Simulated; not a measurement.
TiSe:

```xyz
4
Lattice="3.4034 0.0000 0.0000 0.0000 3.4034 0.0000 0.0000 0.0000 6.8068" Properties=species:S:1:pos:R:3 pbc="T T T"
Ti    0.0000    0.0000    0.0000
Ti    0.0000    0.0000    3.4034
Se    1.7017    1.7017    1.7017
Se    1.7017    1.7017    5.1051
```

The cell comes from a database or a generator and needn't be the stable form of this composition.

The cell isn't the ideal one: another cell of the same crystal, with 4 atoms.

Base run:

- Program: an electronic-structure code
- Functional: PBEsol
- Potentials or basis: built-in PAW
- Cutoff: 420 eV
- Density cutoff: 1680 eV
- k mesh: 6 × 6 × 3
- Occupations: gaussian, width 0.05 eV
- Spin: collinear spin, antiferromagnetic start
- Starting moments: [1.0, -1.0, 0.0, 0.0] μB
- Hubbard terms: Ti d U = 4 eV

Its results: band gap on the k mesh 0.93 eV; pressure -1.0 GPa; net moment 0.00 μB per cell; site moments Ti +1.68, -1.68; Se -0.00, +0.00 μB.

Task: The run is repeated on the same cell with these changes: functional from PBEsol to PBE; hubbard terms from Ti d U = 4 eV to Ti d U = 3 eV. What comes out?

Result: Band gap on the k mesh 0.99 eV; pressure 0.7 GPa; net moment 0.00 μB per cell; site moments Ti +1.65, -1.65; Se -0.00, +0.00 μB.

Several settings changed at once, so the effect can't be laid on one alone.

Caveats: the magnetic or orbital state may not be the lowest; odd divisions of the mesh miss points on the zone boundary, where band edges often lie, so the gap on the mesh can be too wide; the PAW data sets come from PBE, with cores solved anew for the run's functional, which leaves a small shift of forces and pressure (some runs).

A k mesh can miss the band edges.

Not every run made on this cell is shown here.

Wall-clock times with 4 atoms in the input: PBE+U single point, 3.5 s; PBEsol+U single point, 12 s. They ran on 2 threads of Arm Neoverse V2. Launch command: `dft run input.yaml --threads 2 --pin off --max-ram 5632MiB --backend cpu --events-out ev --progress --plain --runs-dir out`. Each time covers all that its run computed. The hosts were shared with other jobs. The program was a development build.
